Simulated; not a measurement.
# Phonons of SrAl4 in the BaAl4-type structure

Computed with an electronic-structure code (plane waves, PAW, 420 eV cutoff): PBEsol, scalar-relativistic, no spin polarisation, Gaussian smearing of 0.15 eV. The datasets are the program's generated set soft_2.

```xyz
5
Lattice="-2.2056 2.2056 5.5946 2.2056 -2.2056 5.5946 2.2056 2.2056 -5.5946" Properties=species:S:1:pos:R:3 pbc="T T T"
Sr    0.0000    0.0000    0.0000
Al    0.0000    2.2056    2.7973
Al    2.2056    0.0000    2.7973
Al    0.0000    0.0000    4.3006
Al    0.0000    0.0000    6.8886
```

The compound is reported in the structure type of the start.

Force constants come from finite displacements in a 2×2×2 supercell (the unit cell's 12×12×12 k-mesh, folded to it); the long-range dipole term is not included. Points in reciprocal vectors of this cell: Γ = (0.000, 0.000, 0.000), X = (0.000, 0.000, 0.500), P = (0.250, 0.250, 0.250), N = (0.000, 0.500, 0.000), M = (0.500, 0.500, -0.500), S = (0.289, 0.711, -0.289), S0 = (-0.289, 0.289, 0.289), R = (-0.078, 0.078, 0.500), G = (0.500, 0.500, -0.078).

Frequencies at the named points (cm⁻¹, imaginary ones negative):
```
point                                                    ω (cm⁻¹)
    Γ         0 0 0 66 66 122 140 140 238 287 287 309 309 317 373
    X   77 89 108 116 144 154 196 216 217 258 261 303 306 308 378
    P  89 100 100 103 148 148 199 215 217 260 260 304 304 307 378
    N  86 104 107 110 116 117 184 186 211 277 290 296 298 307 378
    M    54 54 96 109 109 126 126 196 238 238 289 289 310 310 380
    S  76 106 111 111 116 134 163 202 209 270 290 296 299 306 378
   S0  76 106 111 111 116 134 163 202 209 270 290 296 299 306 378
    R   75 92 108 118 141 153 198 208 216 259 264 303 305 307 378
    G   75 92 108 118 141 153 198 208 216 259 264 303 305 307 378
```

Problem. Is the structure dynamically stable along this path, and where does the spectrum end?

Solution. Yes: no branch is imaginary beyond numerical noise. The highest frequency is 380 cm⁻¹, at M. Points that don't fit the supercell are interpolated.

Problem. What does the harmonic approximation give for the vibrational free energy, entropy and heat capacity?

Solution. Zero-point energy 37.6 meV/atom.
```tsv
T (K)	F_vib (meV/atom)	S (J/K per mole of atoms)	C_V (J/K per mole of atoms)
100	34.2	9.3	13.5
200	18.0	21.3	20.5
300	-8.8	30.1	22.8
400	-43.6	36.8	23.7
500	-84.6	42.1	24.1
600	-130.6	46.5	24.4
700	-180.9	50.3	24.5
800	-234.7	53.6	24.6
900	-291.8	56.5	24.7
1000	-351.7	59.1	24.7
```

The highest mode, 380 cm⁻¹, is worth 550 K. At 300 K the heat capacity has reached 91 % of the classical limit 3R = 24.9 J/K per mole of atoms.

The crystal is a metal or nearly so; low and unstable modes depend on mesh and smearing.

Cost: 18 min on 4 threads of Arm Neoverse V2, on a shared host, peak memory 6.3 GiB.
